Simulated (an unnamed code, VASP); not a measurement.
# GaP in two plane-wave programs

One calculation is typed for both programs; each brings its own data sets and cutoff. How far apart do they land? The cell is a member of a volume series, scaled by 0.97 from a relaxed one, so a pressure remains.

Program: the unnamed code. Level of theory: plane waves, with VASP 6.6.1 beside it; zone-centre phonons at LDA. Results are calculated unless marked as measured.

### 1. Starting point

The structure is cubic, space group F-43m (No. 216). The conventional cell has a = 5.338 Å, b = 5.338 Å, c = 5.338 Å, α = 90.00°, β = 90.00°, γ = 90.00°. Nearest to Ga lie 4 P at 2.31 Å. P has 4 Ga at 2.31 Å nearest. Farther neighbours are not listed.

### 2. VASP: zone-centre phonons, LDA

Second derivatives magnify differences that forces hide, and they need a tight electronic threshold.

Lines of VASP's logs that name or quote its potential files are left out.

File INCAR:

```
SYSTEM = GaP
PREC = Accurate
ENCUT = 450
EDIFF = 1E-08
NELM = 120
ISMEAR = 0
SIGMA = 0.02
LREAL = .FALSE.
ALGO = Normal
GGA = CA
NBANDS = 15
LASPH = .TRUE.
LWAVE = .FALSE.
LCHARG = .FALSE.
KPAR = 4
LEPSILON = .TRUE.
IBRION = 8
NSW = 1
```

File POSCAR:

```
GaP
1.0
    0.0000000000      2.6689077695      2.6689077695
    2.6689077695      0.0000000000      2.6689077695
    2.6689077695      2.6689077695      0.0000000000
Ga P
1 1
Direct
    0.0000000000      0.0000000000      0.0000000000
    0.2500000000      0.2500000000      0.2500000000
```

File KPOINTS:

```
Automatic mesh
0
Gamma
11 11 11
0 0 0
```

The projector-augmented-wave data sets are Ga_d and P (LDA family, release 64).

On the command line:

```sh
$ mpirun -np 4 vasp_std
```

Numbers of over 12 decimals in the logs are rounded to 6 here.

Log:

```text
[banner, memory and clock lines left out]
running    4 mpi-ranks, on    1 nodes
 distrk:  each k-point on    1 cores,    4 groups
 distr:  one band on    1 cores,    1 groups

 POSCAR found type information on POSCAR GaP
 POSCAR found :  2 types and       2 ions
 LDA part: xc-table for (Slater(with rela. corr.)+CA(PZ))
 , standard interpolation
 POSCAR, INCAR and KPOINTS ok, starting setup
 FFT: planning ... GRIDC
 FFT: planning ... GRID_SOFT
 FFT: planning ... GRID
 WAVECAR not read
 entering main loop
       N       E                     dE             d eps       ncg     rms          rms(c)
DAV:   1     0.766583544902E+02    0.76658E+02   -0.84729E+03  1704   0.161E+03
DAV:   2    -0.479816006645E+01   -0.81457E+02   -0.77668E+02  1932   0.308E+02
DAV:   3    -0.106913382424E+02   -0.58932E+01   -0.58755E+01  2079   0.665E+01
DAV:   4    -0.107877704466E+02   -0.96432E-01   -0.96411E-01  2033   0.935E+00
DAV:   5    -0.107897292259E+02   -0.19588E-02   -0.19586E-02  2159   0.118E+00    0.466E+00
DAV:   6    -0.105004518591E+02    0.28928E+00   -0.39241E-01  2597   0.117E+01    0.302E+00
DAV:   7    -0.104463560813E+02    0.54096E-01   -0.10123E-01  2216   0.238E+00    0.111E+00
DAV:   8    -0.104418100417E+02    0.45460E-02   -0.12827E-02  2149   0.133E+00    0.235E-01
DAV:   9    -0.104417627704E+02    0.47271E-04   -0.10842E-03  2533   0.427E-01    0.632E-02
DAV:  10    -0.104417562447E+02    0.65256E-05   -0.54791E-05  2547   0.965E-02    0.237E-02
DAV:  11    -0.104417621104E+02   -0.58656E-05   -0.95054E-06  2141   0.447E-02    0.815E-03
DAV:  12    -0.104417618918E+02    0.21859E-06   -0.52157E-07  2180   0.815E-03    0.524E-03
DAV:  13    -0.104417618706E+02    0.21180E-07   -0.19588E-07  2220   0.457E-03    0.937E-04
DAV:  14    -0.104417618695E+02    0.11005E-08   -0.98132E-09  1470   0.123E-03
   1 F= -.10441762E+02 E0= -.10441762E+02  d E =-.480901E-36
 Linear response reoptimize wavefunctions to high precision
DAV:   1    -0.104417618696E+02   -0.93678E-10   -0.19133E-09  1743   0.432E-04
DAV:   2    -0.104417618696E+02   -0.39108E-10   -0.23361E-10  1120   0.141E-04
 Linear response G [H, r] |phi>, progress :
  Direction:   1
       N       E                     dE             d eps       ncg     rms
RMM:   1    -0.414578328790E+02   -0.41458E+02    0.15335E+02  1942   0.243E+02
RMM:   2    -0.495904953517E+02   -0.81327E+01   -0.18407E+01  3504   0.358E+01
RMM:   3    -0.508047619388E+02   -0.12143E+01   -0.22483E+00  3482   0.882E+00
RMM:   4    -0.508126744471E+02   -0.79125E-02   -0.16031E-01  3627   0.235E+00
RMM:   5    -0.508149644002E+02   -0.22900E-02   -0.44100E-02  3652   0.605E-01
RMM:   6    -0.508116327454E+02    0.33317E-02   -0.17131E-03  3682   0.200E-01
RMM:   7    -0.508117220203E+02   -0.89275E-04   -0.16865E-03  3739   0.726E-02
RMM:   8    -0.508115633030E+02    0.15872E-03    0.53788E-05  3735   0.292E-02
RMM:   9    -0.508115794643E+02   -0.16161E-04   -0.79958E-05  3757   0.131E-02
RMM:  10    -0.508115719961E+02    0.74682E-05    0.10888E-06  3657   0.697E-03
RMM:  11    -0.508115736039E+02   -0.16078E-05   -0.13632E-05  3279   0.417E-03
RMM:  12    -0.508115720800E+02    0.15240E-05    0.18675E-06  2882   0.301E-03
RMM:  13    -0.508115741111E+02   -0.20312E-05   -0.18348E-05  2466   0.254E-03
RMM:  14    -0.508115726578E+02    0.14534E-05   -0.37994E-06  2161   0.232E-03
RMM:  15    -0.508115721678E+02    0.49000E-06    0.10105E-06  1996   0.224E-03
RMM:  16    -0.508115731596E+02   -0.99179E-06   -0.79230E-06  1935   0.215E-03
RMM:  17    -0.508115735788E+02   -0.41922E-06   -0.17825E-05  1895   0.216E-03
 Linear response G [H, r] |phi>, progress :
  Direction:   2
       N       E                     dE             d eps       ncg     rms
RMM:   1    -0.405349852886E+02   -0.40535E+02    0.12781E+02  1955   0.243E+02
RMM:   2    -0.511513386392E+02   -0.10616E+02   -0.14414E+01  3506   0.352E+01
RMM:   3    -0.526893846476E+02   -0.15380E+01   -0.22186E+00  3417   0.872E+00
RMM:   4    -0.526914044402E+02   -0.20198E-02   -0.15815E-01  3628   0.238E+00
RMM:   5    -0.526940330254E+02   -0.26286E-02   -0.44442E-02  3623   0.575E-01
RMM:   6    -0.526910154333E+02    0.30176E-02   -0.51335E-03  3688   0.189E-01
RMM:   7    -0.526909970423E+02    0.18391E-04   -0.41123E-03  3711   0.682E-02
RMM:   8    -0.526906179330E+02    0.37911E-03   -0.17083E-04  3759   0.282E-02
RMM:   9    -0.526906229678E+02   -0.50348E-05   -0.19196E-04  3736   0.123E-02
RMM:  10    -0.526906071230E+02    0.15845E-04   -0.27128E-05  3660   0.631E-03
RMM:  11    -0.526906058743E+02    0.12487E-05   -0.13167E-05  3289   0.353E-03
RMM:  12    -0.526906050802E+02    0.79410E-06   -0.49328E-06  2850   0.234E-03
RMM:  13    -0.526906057994E+02   -0.71924E-06   -0.12054E-05  2370   0.188E-03
RMM:  14    -0.526906048596E+02    0.93984E-06   -0.26077E-06  2100   0.168E-03
RMM:  15    -0.526906057270E+02   -0.86740E-06   -0.11305E-05  1976   0.160E-03
[...]
RMM:   7    -0.138013996988E+01    0.19820E-06   -0.23431E-08  3637   0.459E-03
RMM:   8    -0.138014010479E+01   -0.13491E-06   -0.51122E-07  3521   0.169E-03
RMM:   9    -0.138014006136E+01    0.43426E-07    0.70153E-08  3221   0.609E-04
RMM:  10    -0.138014007488E+01   -0.13518E-07   -0.45045E-08  2908   0.241E-04
RMM:  11    -0.138014006759E+01    0.72881E-08    0.30877E-08  2034   0.108E-04
[...]
N       E                     dE             d eps       ncg     rms          rms(c)
RMM:   1    -0.106163987283E+00   -0.10616E+00    0.51620E+00  7072   0.855E+00
RMM:   2    -0.107318913628E+01   -0.96703E+00   -0.65793E-02 12917   0.174E+00    0.141E+00
RMM:   3    -0.102849058777E+01    0.44699E-01   -0.29675E-02 13122   0.995E-01    0.813E-01
RMM:   4    -0.104612887962E+01   -0.17638E-01   -0.24776E-02 13249   0.903E-01    0.158E-01
RMM:   5    -0.105255383877E+01   -0.64250E-02   -0.14943E-03 13584   0.260E-01    0.349E-02
RMM:   6    -0.105563035381E+01   -0.30765E-02   -0.11272E-04 13567   0.841E-02    0.260E-02
RMM:   7    -0.105563557874E+01   -0.52249E-05   -0.59787E-06 13450   0.293E-02    0.229E-03
RMM:   8    -0.105578438948E+01   -0.14881E-03    0.22573E-06 13929   0.944E-03    0.804E-04
RMM:   9    -0.105576326287E+01    0.21127E-04    0.14717E-06 13784   0.351E-03    0.290E-04
RMM:  10    -0.105576072738E+01    0.25355E-05    0.40893E-07 13756   0.136E-03    0.915E-05
RMM:  11    -0.105575872735E+01    0.20000E-05    0.12255E-07 13016   0.592E-04    0.657E-05
RMM:  12    -0.105575776094E+01    0.96641E-06    0.87603E-08 11041   0.263E-04    0.158E-05
RMM:  13    -0.105575766168E+01    0.99253E-07    0.53321E-07  6110   0.135E-04    0.111E-05
RMM:  14    -0.105575755537E+01    0.10631E-06    0.37403E-06  5082   0.868E-05    0.244E-06
 change of polarisation eV/A/(eV/A) component  2 :     0.531     2.003     0.332
 dielectric tensor                  component  2 :     2.527    10.533     1.580
 Linear response to external field, progress :
  Direction:   3
       N       E                     dE             d eps       ncg     rms          rms(c)
RMM:   1    -0.106028654957E+00   -0.10603E+00    0.51634E+00  7072   0.855E+00
RMM:   2    -0.107317117101E+01   -0.96714E+00   -0.65977E-02 12916   0.174E+00    0.141E+00
RMM:   3    -0.102848546959E+01    0.44686E-01   -0.29601E-02 13127   0.994E-01    0.813E-01
RMM:   4    -0.104612293414E+01   -0.17637E-01   -0.24747E-02 13246   0.904E-01    0.158E-01
RMM:   5    -0.105255357324E+01   -0.64306E-02   -0.14681E-03 13574   0.260E-01    0.348E-02
RMM:   6    -0.105562366873E+01   -0.30701E-02   -0.11320E-04 13574   0.842E-02    0.260E-02
RMM:   7    -0.105562986566E+01   -0.61969E-05   -0.60036E-06 13436   0.294E-02    0.231E-03
RMM:   8    -0.105577842180E+01   -0.14856E-03    0.25264E-06 13932   0.946E-03    0.807E-04
RMM:   9    -0.105575743880E+01    0.20983E-04   -0.27457E-07 13801   0.353E-03    0.292E-04
RMM:  10    -0.105575483547E+01    0.26033E-05    0.20232E-07 13755   0.137E-03    0.925E-05
RMM:  11    -0.105575276094E+01    0.20745E-05   -0.30567E-07 13033   0.602E-04    0.660E-05
RMM:  12    -0.105575179069E+01    0.97025E-06   -0.33446E-07 11022   0.271E-04    0.167E-05
RMM:  13    -0.105575166140E+01    0.12929E-06    0.31628E-07  6068   0.144E-04    0.110E-05
RMM:  14    -0.105575154584E+01    0.11556E-06    0.37490E-06  5025   0.959E-05    0.205E-06
 change of polarisation eV/A/(eV/A) component  3 :     0.439     0.505     2.003
 dielectric tensor                  component  3 :     2.088     2.402    10.533
 Linear response DOF=           2
 Linear response progress:
  Degree of freedom:   1/  2
       N       E                     dE             d eps       ncg     rms          rms(c)
RMM:   1    -0.167291310733E+00   -0.16729E+00    0.12558E-01  8155   0.874E+00
RMM:   2    -0.164929460456E+00    0.23619E-02   -0.24816E-02 12485   0.143E+00    0.590E-02
RMM:   3    -0.165519962611E+00   -0.59050E-03   -0.39575E-03 13117   0.417E-01    0.447E-02
RMM:   4    -0.165381594691E+00    0.13837E-03   -0.64425E-04 13695   0.133E-01    0.129E-02
RMM:   5    -0.165357387881E+00    0.24207E-04    0.36083E-05 13908   0.364E-02    0.390E-03
RMM:   6    -0.165364181683E+00   -0.67938E-05    0.35061E-05 13576   0.129E-02    0.850E-04
RMM:   7    -0.165367419627E+00   -0.32379E-05    0.13630E-05 13673   0.512E-03    0.133E-04
RMM:   8    -0.165366978832E+00    0.44080E-06    0.72863E-06 13600   0.219E-03    0.631E-05
RMM:   9    -0.165367016917E+00   -0.38085E-07    0.48860E-06 13817   0.949E-04    0.407E-05
RMM:  10    -0.165367034007E+00   -0.17090E-07    0.20176E-06 13648   0.437E-04    0.950E-06
RMM:  11    -0.165367065195E+00   -0.31188E-07    0.25449E-06 13566   0.216E-04    0.608E-06
RMM:  12    -0.165367093727E+00   -0.28532E-07    0.19637E-06 14044   0.116E-04    0.268E-06
RMM:  13    -0.165367118671E+00   -0.24944E-07    0.17520E-06 13746   0.696E-05    0.133E-06
RMM:  14    -0.165367131491E+00   -0.12820E-07    0.15546E-06 13193   0.488E-05    0.780E-07
RMM:  15    -0.165367130071E+00    0.14200E-08    0.15160E-06 12375   0.392E-05    0.141E-07
RMM:  16    -0.165367134111E+00   -0.40401E-08    0.14723E-06  9486   0.349E-05    0.134E-07
RMM:  17    -0.165367138364E+00   -0.42529E-08    0.14182E-06  9227   0.330E-05    0.239E-08
 first order change of Fermi-energy   0.35473E-04
 force on displaced ion       1 direction 1 : -11.257  -0.000  -0.000
 Born effective charge ion    1 direction 1 :   2.012   0.000   0.000
 Linear response progress:
  Degree of freedom:   2/  2
       N       E                     dE             d eps       ncg     rms          rms(c)
RMM:   1    -0.505312707356E-01   -0.50531E-01    0.81764E-03 14976   0.188E+00
RMM:   2    -0.473442179090E-01    0.31871E-02   -0.58393E-03 11764   0.554E-01    0.126E-01
RMM:   3    -0.474292645962E-01   -0.85047E-04   -0.49380E-04 13006   0.179E-01    0.609E-02
RMM:   4    -0.477090265669E-01   -0.27976E-03   -0.42720E-05 12737   0.674E-02    0.119E-02
RMM:   5    -0.477271831097E-01   -0.18157E-04    0.71113E-08 13622   0.229E-02    0.710E-03
RMM:   6    -0.477115969412E-01    0.15586E-04   -0.12868E-06 12797   0.802E-03    0.417E-03
RMM:   7    -0.477118293058E-01   -0.23236E-06   -0.84612E-07 13448   0.307E-03    0.659E-04
RMM:   8    -0.477095419649E-01    0.22873E-05   -0.22228E-07 13075   0.110E-03    0.139E-04
RMM:   9    -0.477092471189E-01    0.29485E-06   -0.94013E-08 13558   0.336E-04    0.172E-05
RMM:  10    -0.477092926768E-01   -0.45558E-07   -0.15855E-07 13093   0.119E-04    0.407E-06
RMM:  11    -0.477092836756E-01    0.90012E-08   -0.11651E-07 13547   0.545E-05    0.560E-06
RMM:  12    -0.477092860899E-01   -0.24143E-08   -0.92574E-08 12266   0.316E-05    0.892E-07
 first order change of Fermi-energy   0.66085E-04
 force on displaced ion       2 direction 1 : -11.285   0.000   0.000
 Born effective charge ion    2 direction 1 :  -2.033   0.000   0.000
 Born effective charges drift removed
 Linear response finished
```

OUTCAR, selected parts (step 2):

```text
ion  position               nearest neighbor table
   1  0.000  0.000  0.000-   2 2.31   2 2.31   2 2.31   2 2.31
   2  0.250  0.250  0.250-   1 2.31   1 2.31   1 2.31   1 2.31

  LATTYP: Found a face centered cubic cell.
 ALAT       =     5.3378155390

 Subroutine GETGRP returns: Found 24 space group operations
 (whereof 24 operations were pure point group operations)

The static configuration has the point symmetry T_d .

 Found     56 irreducible k-points:

   k-points           NKPTS =     56   k-points in BZ     NKDIM =     56   number of bands    NBANDS=     15

   dimension x,y,z NGX =    28 NGY =   28 NGZ =   28
   dimension x,y,z NGXF=    56 NGYF=   56 NGZF=   56

   ENCUT  =  450.0 eV  33.07 Ry    5.75 a.u.   6.53  6.53  6.53*2*pi/ulx,y,z

   NELECT =      18.0000    total number of electrons

 k-points in reciprocal lattice and weights: Automatic mesh
   0.00000000  0.00000000  0.00000000       0.001
   0.09090909  0.00000000  0.00000000       0.006
   0.18181818  0.00000000  0.00000000       0.006
   0.27272727  0.00000000  0.00000000       0.006
   0.36363636  0.00000000  0.00000000       0.006
   0.45454545  0.00000000  0.00000000       0.006
   0.09090909  0.09090909  0.00000000       0.005
   0.18181818  0.09090909  0.00000000       0.018
   0.27272727  0.09090909  0.00000000       0.018
[...]
-0.36363636  0.45454545  0.18181818       0.018
  -0.27272727  0.45454545  0.18181818       0.018

 average (electrostatic) potential at core
       1 -65.9841       2 -84.0115

  Total        0.6929935      0.6929935      0.6929935     -0.0000000      0.0000000     -0.0000000
  in kB       29.2017627     29.2017627     29.2017627     -0.0000000      0.0000000     -0.0000000
  external PRESSURE =      29.2017627 kB  Pullay stress =       0.0000000 kB

  energy-cutoff  :      450.00
  volume of cell :       38.02
      direct lattice vectors                 reciprocal lattice vectors
     0.000000000  2.668907770  2.668907770    -0.187342555  0.187342555  0.187342555
     2.668907770  0.000000000  2.668907770     0.187342555 -0.187342555  0.187342555
     2.668907770  2.668907770  0.000000000     0.187342555  0.187342555 -0.187342555

 POSITION                                       TOTAL-FORCE (eV/Angst)
 -----------------------------------------------------------------------------------
      0.00000      0.00000      0.00000         0.000000      0.000000      0.000000
      1.33445      1.33445      1.33445        -0.000000     -0.000000     -0.000000
 -----------------------------------------------------------------------------------
    total drift:                                0.000001      0.000001      0.000000

 MACROSCOPIC STATIC DIELECTRIC TENSOR (including local field effects in DFT)
 ------------------------------------------------------
          10.532688    -0.000000    -0.000000
           0.000000    10.532688     0.000000
          -0.000000     0.000000    10.532688
 ------------------------------------------------------

 PIEZOELECTRIC TENSOR (including local field effects)  for field in x, y, z        (C/m^2)
          XX          YY          ZZ          XY          YZ          ZX
  --------------------------------------------------------------------------------
  x     0.00000     0.00000     0.00000     0.00000    -0.75547     0.00000
  y     0.00000    -0.00000     0.00000     0.00000     0.00000    -0.75547
  z     0.00000     0.00000     0.00000    -0.75547     0.00000     0.00000

 BORN EFFECTIVE CHARGES (including local field effects) (in |e|, cummulative output)
 ---------------------------------------------------------------------------------
 ion    1
    1     2.02044     0.00000    -0.00000
    2     0.00000     2.02044     0.00000
    3     0.00000    -0.00000     2.02044
 ion    2
    1    -2.02044    -0.00000     0.00000
    2    -0.00000    -2.02044    -0.00000
    3     0.00000     0.00000    -2.02044

 Eigenvectors and eigenvalues of the dynamical matrix
 ----------------------------------------------------

   1 f  =   11.335765 THz    71.224715 2PiTHz  378.120433 cm-1    46.880938 meV
             X         Y         Z           dx          dy          dz
      0.000000  0.000000  0.000000     0.000000    0.000000   -0.554134
      1.334454  1.334454  1.334454     0.000000    0.000000    0.832427

   2 f  =   11.335765 THz    71.224715 2PiTHz  378.120433 cm-1    46.880938 meV
             X         Y         Z           dx          dy          dz
      0.000000  0.000000  0.000000    -0.554134    0.000000    0.000000
      1.334454  1.334454  1.334454     0.832427   -0.000000    0.000000

   3 f  =   11.335765 THz    71.224715 2PiTHz  378.120433 cm-1    46.880938 meV
             X         Y         Z           dx          dy          dz
      0.000000  0.000000  0.000000     0.000000    0.554134    0.000000
      1.334454  1.334454  1.334454    -0.000000   -0.832427    0.000000

   4 f/i=    0.006524 THz     0.040994 2PiTHz    0.217629 cm-1     0.026982 meV
             X         Y         Z           dx          dy          dz
      0.000000  0.000000  0.000000    -0.051612   -0.415415    0.719515
      1.334454  1.334454  1.334454    -0.034358   -0.276536    0.478970

   5 f/i=    0.006524 THz     0.040994 2PiTHz    0.217629 cm-1     0.026982 meV
             X         Y         Z           dx          dy          dz
      0.000000  0.000000  0.000000    -0.198387   -0.693886   -0.414849
      1.334454  1.334454  1.334454    -0.132063   -0.461910   -0.276159

   6 f/i=    0.006524 THz     0.040994 2PiTHz    0.217629 cm-1     0.026982 meV
             X         Y         Z           dx          dy          dz
      0.000000  0.000000  0.000000    -0.806792    0.197199    0.055981
      1.334454  1.334454  1.334454    -0.537070    0.131272    0.037265

 MACROSCOPIC STATIC DIELECTRIC TENSOR IONIC CONTRIBUTION
 ------------------------------------------------------
           1.723764    -0.000000    -0.000000
          -0.000000     1.723764    -0.000000
          -0.000000    -0.000000     1.723764
 ------------------------------------------------------

 ELASTIC MODULI CONTR FROM IONIC RELAXATION (kBar)
 Direction    XX          YY          ZZ          XY          YZ          ZX
 --------------------------------------------------------------------------------
 XX          -0.0000     -0.0000     -0.0000      0.0000      0.0000      0.0000
 YY          -0.0000     -0.0000     -0.0000      0.0000      0.0000     -0.0000
 ZZ          -0.0000     -0.0000     -0.0000     -0.0000      0.0000      0.0000
 XY           0.0000      0.0000     -0.0000   -307.8448      0.0000      0.0000
 YZ           0.0000      0.0000      0.0000      0.0000   -307.8448      0.0000
 ZX           0.0000     -0.0000      0.0000      0.0000      0.0000   -307.8448
 --------------------------------------------------------------------------------

 PIEZOELECTRIC TENSOR IONIC CONTR  for field in x, y, z        (C/m^2)
          XX          YY          ZZ          XY          YZ          ZX
  --------------------------------------------------------------------------------
  x    -0.00000    -0.00000    -0.00000    -0.00000     0.68545    -0.00000
  y    -0.00000     0.00000    -0.00000    -0.00000    -0.00000     0.68545
  z    -0.00000    -0.00000     0.00000     0.68545    -0.00000    -0.00000
```

Energies printed during the response cycles are not total energies of the cell. The dielectric response converges more slowly with the mesh than energies do, so tensor and charges may still move on a finer one.

(Continued in part 2 of 2.)

[Lines on the potential files, build, host, timing and source positions are cut from VASP's logs without a mark.]

[Logs are printed without paths, hosts, clocks, repeated set-up lines and the standing remarks that a program may print on its own settings, such as how far it seeks lower states.]

[Hosts, paths, dates, database ids (printed as entryN), source tags and the programs' standing remarks are cut or masked in the printed files.]
